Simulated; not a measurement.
PbO, PbS, PbSe, PbTe: one prototype (h-MgO type), with O, S, Se, Te on the same site. Each was relaxed with r2SCAN in a plane-wave code, and the gaps are read on those cells (d direct, i indirect). Computed values alone, no measurements; non-magnetic cells, some hypothetical.

```csv
compound,a (Å),c (Å),"gap, PBE (eV)","gap, r2SCAN (eV)","gap, PBE+SOC (eV)"
PbS,4.997,5.997,1.42 d (H),1.72 d (H),0.71 d (H)
PbSe,5.174,6.213,1.16 d (H),1.48 d (H),0.38 d (H)
PbTe,5.498,6.575,1.12 d (H),1.38 d (H),0.16 d (H)
```

Task: Fill in the row for PbO.

Result:
```csv
compound,a (Å),c (Å),"gap, PBE (eV)","gap, r2SCAN (eV)","gap, PBE+SOC (eV)"
PbO,4.260,5.277,1.28 d (H),1.57 i (H → L–H (0.50)),0.73 d (H)
```
Pb is surrounded by 5 O at 2.46–2.64 Å; O is surrounded by 5 Pb at 2.46–2.64 Å.

Only the levels marked +SOC include spin-orbit coupling.

Timing: 24 timed runs behind this (inputs of 4 atoms) took 8.7 s to 2.7 min of wall time each (median 33 s), on 2 threads of Arm Neoverse N1 (where recorded). Some hosts were shared, so the times are rough. The program was a development build.
